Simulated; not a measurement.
# Relaxing tantalum (fcc)

Computed with DFT, revPBE, plane waves (420 eV) with PAW, scalar-relativistic. The PAW files were generated under PBE, with cores re-solved for the functional.

k-point mesh 13×13×13, Fermi-Dirac smearing 0.1 eV, no spin polarisation. Cell and atoms relax.

Starting structure:

```yaml
crystal:
  lattice:
    - [0.0, 2.0825235034, 2.0825235034]
    - [2.0825235034, 0.0, 2.0825235034]
    - [2.0825235034, 2.0825235034, 0.0]
  atoms:
    - { symbol: Ta, position: [0.0, 0.0, 0.0] }
hamiltonian:
  xc: revpbe
  pseudopotentials:
    kind: paw
    paw:
      Ta: "pseudopotentials/Ta.paw"
basis:
  ecutwfc: 420
  fft_grid_basis: typed
kpoints:
  mp_grid: { grid: [13, 13, 13], shift: [0, 0, 0] }
magnetization:
  spin_polarized: false
scf:
  occupations: { method: fermi_dirac, width: 0.1 }
relax:
  max_steps: 60
  f_tol: 0.01
  cell: {}
```

The pressure at the start is 11.1 GPa. By how much does the volume change?

From 18.06 to 19.06 Å³ per atom, 5.5 %. The final cell has a = 4.241 Å.

How much energy does the relaxation gain?

33.4 meV per atom.

Path of the relaxation (the plane waves are chosen anew near the end, which can shift the energy a little):

| step | E − E(final) (meV/atom) | V (Å³/atom) | P (GPa) | max force (eV/Å) |
| --- | --- | --- | --- | --- |
| 0 | 33.36 | 18.063 | 11.11 | 0.000 |
| 1 | 1.08 | 19.194 | -1.25 | 0.000 |
| 2 | 0.52 | 19.064 | 0.00 | 0.000 |
| 3 | 0.00 | 19.064 | 0.03 | 0.000 |

Time and hardware: the revPBE relaxation behind this took 2.6 s of wall time on 2 threads of Arm Neoverse V2. The host was shared, and the program was a development build.
